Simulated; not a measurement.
BaS (zincblende), relaxed with r2SCAN, was run under altered settings. All numbers are computed, without spin polarisation but where a row says otherwise.

```
Ba S
1.0
     0.00000    3.51941    3.51941
     3.51941    0.00000    3.51941
     3.51941    3.51941    0.00000
Ba S
1 1
Direct
  0.00000 0.00000 0.00000
  0.25000 0.25000 0.25000
```

The base run's other keys:
```yaml
kpoints:
  mp_grid: { grid: [4, 4, 4] }
hamiltonian:
  xc: hse06
scf:
  occupations: { method: fixed }
  n_extra_bands: 4
```

It takes 14 iterations with 1687 plane waves at 420 eV and 8 k points, and leaves a mean stress of -0.23 GPa. The gap over this mesh is 3.641 eV.

Outcomes, with energy and stress as changes against the base:

| setting | outcome | ΔF (meV/atom) | Δ mean stress (GPa) | gap on the mesh (eV) | iterations |
| --- | --- | --- | --- | --- | --- |
| PBE hybrid, exx coeff 0.15, omega 0.3 1/Å | converged | – | +0.1 | 3.159 | 12 |
| PBE hybrid, exx coeff 0.75, omega 0.3 1/Å | converged | – | -0.3 | 4.921 | 17 |
| PBE hybrid, exx coeff -0.2, omega 0.5 1/Å | refused | – | – | – | – |
| PBE hybrid, exx coeff 0.3, omega 0.5 1/Å | converged | – | 0.0 | 3.245 | 14 |
| basis.ecutwfc: 250 | converged, warned | +71 | 0.0 | 3.650 | 13 |
| scf.occupations: gaussian 4 | not converged | – | – | – | 27 |

A dash marks a value that wasn't obtained or can't be compared. Stress is positive in compression.

- PBE hybrid, exx coeff 0.15, omega 0.3 1/Å. That is 15 % exact exchange, screened with ω = 0.3 1/Å, against HSE06's 25 % screened at 0.208 1/Å. The mean stress moves by +0.1 GPa and the gap on the mesh by -0.482 eV (to 3.159). Totals of different functionals aren't comparable.
- PBE hybrid, exx coeff 0.75, omega 0.3 1/Å. That is 75 % exact exchange, screened with ω = 0.3 1/Å, against HSE06's 25 % screened at 0.208 1/Å. The mean stress moves by -0.3 GPa and the gap on the mesh by +1.280 eV (to 4.921). Totals of different functionals aren't comparable.
- PBE hybrid, exx coeff -0.2, omega 0.5 1/Å. The input is refused before any iteration. Error: invalid value for `hamiltonian.xc.exx.coeff`: must be finite and in (0, 1]; got -0.2
- PBE hybrid, exx coeff 0.3, omega 0.5 1/Å. That is 30 % exact exchange, screened with ω = 0.5 1/Å, against HSE06's 25 % screened at 0.208 1/Å. The mean stress moves by 0.0 GPa and the gap on the mesh by -0.396 eV (to 3.245). Totals of different functionals aren't comparable.
- basis.ecutwfc: 250. 749 plane waves in place of 1687. The free energy moves by +71 meV an atom, the mean stress by 0.0 GPa and the gap on the mesh by +0.009 eV (to 3.650). The basis is too small: these are errors of the cutoff. Warned: cutoff below recommended.
- scf.occupations: gaussian 4. The iterations end on a state that fails one of the program's checks, so there is no result. Error: refused after 3 iterations: little_group_invariance = 3.61e-2 (threshold 2.00e-3); the state that met every other criterion of the hybrid outer loop has lost the crystal's symmetry and is not regaining it fast enough for `scf.exx.max_outer_iter` (outer cycles, not inner-SCF steps) […]

Spin-orbit coupling is left out.

The program warns that its thresholds are loose for a hybrid's stress.

The meshes of the hybrids are coarse, so their gaps aren't converged to the digits shown.

Cost: 6 of the runs behind this (inputs of 2 atoms; 1 unconverged or failed) lasted 12 to 29 s of wall time each (median 26 s), on 4 threads (processor not recorded). Of these: HSE06 single point, 29 s. Launch command: `dft run input.yaml --threads 4 --pin off --max-ram 3686MiB --backend cpu --events-out ev --progress --plain --runs-dir out`. The program was a development build.
